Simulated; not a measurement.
# AuCu3-type SrAl3

The computed numbers are results of PBE, scalar-relativistic (no spin polarisation) in a plane-wave PAW code at 420 eV, Γ-centred 8×8×8 mesh, 0.05 eV Gaussian smearing. The datasets are the program's generated set soft_2.

```cif
data_structure
_symmetry_space_group_name_H-M 'P 1'
_symmetry_Int_Tables_number 1
_cell_length_a 4.4737
_cell_length_b 4.4737
_cell_length_c 4.4737
_cell_angle_alpha 90.000
_cell_angle_beta 90.000
_cell_angle_gamma 90.000
_cell_volume 89.54
loop_
_atom_site_label
_atom_site_type_symbol
_atom_site_fract_x
_atom_site_fract_y
_atom_site_fract_z
_atom_site_occupancy
Sr1 Sr 0.00000 0.00000 0.00000 1
Al1 Al 0.00000 0.50000 0.50000 1
Al2 Al 0.50000 0.50000 0.00000 1
Al3 Al 0.50000 0.00000 0.50000 1
```

This is a trial structure made by placing the elements on a prototype's sites, so it needn't be the stable form.

The geometry was relaxed with PBE and stays fixed; the gap of the first row includes a band path, the others are on their meshes. A negative pressure means that the level wants a smaller cell.

| level | k-mesh | gap (eV) | P (GPa) | rough cost (core-min) |
| --- | --- | --- | --- | --- |
| PBE | 8×8×8 | metal | 0.0 | – |

Task: What do the gap and the pressure become under LDA (8×8×8)?

Result: Gap zero (metallic), pressure -3.1 GPa; cost of the order of 6 core-seconds.

Task: What do the gap and the pressure become under r²SCAN (8×8×8, 500 eV)?

Result: Gap zero (metallic), pressure -0.4 GPa; cost about 19 core-seconds.

Task: What do the gap and the pressure become under PBEsol (8×8×8)?

Result: Gap zero (metallic), pressure -1.8 GPa; cost of the order of 6 core-seconds.

Task: What do the gap and the pressure become under PBE with spin–orbit coupling (8×8×8)?

Result: Gap zero (metallic), pressure 0.0 GPa; cost about 40 core-seconds.

**Reading the ladder.**

To first order a pressure P at this geometry moves the equilibrium volume by ΔV/V ≈ P/B0, with B0 = 47 GPa from PBE's equation of state: r²SCAN −0.40/47.4 = −0.9 %, about 22.2 Å³/atom; PBEsol −1.81/47.4 = −3.8 %, about 21.5 Å³/atom; LDA −3.09/47.4 = −6.5 %, about 20.9 Å³/atom (from 22.38). These are estimates, not relaxations, and those over 6 % overshoot where the cell shrinks, since it stiffens.

The pressures rise from LDA over PBEsol to PBE. The gradient terms favour an uneven density and so weaken the binding; PBEsol's are smaller than PBE's, and LDA has none.

Pressures are a third of the stress tensor's trace; costs are rough, on shared cores (Arm Neoverse N1).
